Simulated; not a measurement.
# Trial structures of Tl₂SiI₂: starts and ends

Level of theory: DFT PBE, scalar-relativistic, plane waves, PAW. Settings: cutoff 420 eV, Γ-centred meshes spaced at most about 0.3 Å⁻¹, and about 0.25 Å⁻¹ or finer for metals (2π included), Gaussian smearing. No spin polarisation in the final relaxations.

Each guess was relaxed in cell and atoms at zero pressure, within the symmetry of its start. Temperature and zero-point effects are left out. Coordination counts I or Si atoms around Tl (for each partner element, those within 1.25 times its shortest distance or 1.15 times the sum of covalent radii, where it is the nearest in units of that sum or under 1.3; a plus sign parts groups by distance over the sum of covalent radii; the shortest distance is added where it exceeds 1.18 times the sum of covalent radii).

```tsv
guess	made from	start group	V start (Å³/atom)	end group	V end (Å³/atom)	coordination at the end	gap on mesh (eV)	E over the lowest end (meV/atom)
1	random cell	P-6m2	37.8	?	?	?	?	?
2	Dy2InNi2 type	Cmmm	35.3	Cmmm	40.0	Tl 4 from 3.4 Å	0	3
3	random cell	P6/mmm	34.9	P6/mmm	39.6	Tl 2	0	396
4	RbP2Rh2 type	I4/mmm	32.8	I4/mmm	35.3	Tl 4 from 3.7 Å	0	319
5	random cell	P4/mmm	37.4	P4/mmm	53.5	Tl 2+4	0	67
6	Cs2HgO2 type	I4/mmm	31.3	I4/mmm	37.4	Tl 4 from 3.4 Å	0	0
```

Guess 1 as it starts:

```cif
data_structure
_symmetry_space_group_name_H-M 'P-6m2'
_symmetry_Int_Tables_number 187
_cell_length_a 4.7252
_cell_length_b 4.7252
_cell_length_c 9.7829
_cell_angle_alpha 90.000
_cell_angle_beta 90.000
_cell_angle_gamma 120.000
_cell_volume 189.17
loop_
_atom_site_label
_atom_site_type_symbol
_atom_site_symmetry_multiplicity
_atom_site_Wyckoff_symbol
_atom_site_fract_x
_atom_site_fract_y
_atom_site_fract_z
_atom_site_occupancy
Tl1 Tl 2 i 0.66667 0.33333 0.70201 1
Si1 Si 1 b 0.00000 0.00000 0.50000 1
I1 I 1 e 0.66667 0.33333 0.00000 1
I2 I 1 a 0.00000 0.00000 0.00000 1
```

**Question.** Predict the end of this guess and its energy over the lowest end.

**Answer.** It ends in space group P-6m2 (No. 187), with a = 5.362 Å, c = 9.606 Å, 47.8 Å³/atom and no gap. It lies 0.63 eV/atom over the lowest end, above guess 3 and so the highest of the set. The shortest distance is 3.02 Å (Tl–Tl) in this end and 3.05 Å (Si–I) in the lowest (guess 6).

Space group P-6m2 (No. 187). a = 5.362 Å, b = 5.362 Å, c = 9.606 Å, α = 90.00°, β = 90.00°, γ = 120.00°
| atom | site | symmetry | x | y | z |
| --- | --- | --- | --- | --- | --- |
| Tl | 2i | 3m. | 0.6667 | 0.3333 | 0.6574 |
| Si | 1b | -6m2 | 0.0000 | 0.0000 | 0.5000 |
| I | 1e | -6m2 | 0.6667 | 0.3333 | 0.0000 |
| I | 1a | -6m2 | 0.0000 | 0.0000 | 0.0000 |

Formation energies are uncorrected and refer to the elements' standard structures at the same level.

**Question.** Is the lowest end bound against the elements?

**Answer.** No: its formation energy is +0.04 eV/atom. It can't be a ground state, since the elements alone are lower.

For metals, differences of a few meV/atom aren't resolved. No dispersion correction is applied, so the spacing and binding between layers, chains or molecules are poorly described (I4/mmm at 37.4 Å³/atom, Cmmm, P4/mmm), and this can change margins and order among such cells. Spin–orbit coupling, which can matter for I and Tl, is left out. A magnetic state wasn't ruled out in cells without spin, among them P-6m2. The reference form of I is held partly by dispersion forces, which this level lacks. Cells relaxed within their symmetry can be saddle points. A lower structure may well exist outside this small set. Some structure types and database cells were kept out of the candidates from the start, so a known form may be missing.

Cost: 6 of the runs behind this (PBE cell relaxation; inputs of 5 atoms) took 79 s to 12 min of wall time each (median 4.3 min), on one thread of Arm Neoverse V1. Launch command: `dft run input.yaml --threads 1 --pin off --max-ram 2560MiB --backend cpu --events-out ev --progress --plain --runs-dir out`. The hosts were shared with other jobs. The program was a development build.
